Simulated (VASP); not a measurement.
Wanted: the native input for a VASP 6.6.1 run.

- Task: single point
- Functional: PBE
- Potentials or basis: VASP PAW PBE potentials, release 64 (Co)
- Cutoff: 520 eV
- k mesh: 14 × 14 × 14
- Occupations: fermi-dirac, width 0.136057 eV
- Spin: no spin polarisation
- Dipole correction: no
- Further INCAR settings: ALGO = Normal; EDIFF = 1e-07; NBANDS = 10

The structure of Co lies in POSCAR:

```
Co
1.0
    2.2855425838      0.0000000000      0.0000000000
    0.0000000000      2.2855425838      0.0000000000
    0.0000000000      0.0000000000      2.2855425838
Co
1
Direct
    0.0000000000      0.0000000000      0.0000000000
```

The cell was built by a generator and needn't be a form met in nature.

The input as run:

INCAR

```
ALGO = Normal
EDIFF = 1E-7
ENCUT = 520
GGA = PE
ISIF = 2
ISMEAR = -1
LASPH = True
LCHARG = True
LELF = True
LREAL = False
LVHAR = True
LWAVE = False
NBANDS = 10
NELM = 100
PREC = Accurate
SIGMA = 0.13605693000000002
```

KPOINTS

```
k-points
0
Gamma
  14 14 14
```

Potentials or basis: VASP PAW PBE potentials, release 64 (Co).

Launch:

```sh
$ cat potpaw_PBE.64/Co/POTCAR > POTCAR
$ mpirun -np 1 vasp_std > vasp.out
```

Results of the run:

```json
{"Pressure": "-0.2 GPa", "Band gap on the k mesh": "none (metal or under the smearing width)"}
```

Caveat: the run has no spin polarisation.

It took 5.4 s on 1 thread of Intel(R) Xeon(R) 6975P-C (Granite Rapids) (shared host), peak memory 0.13 GiB.
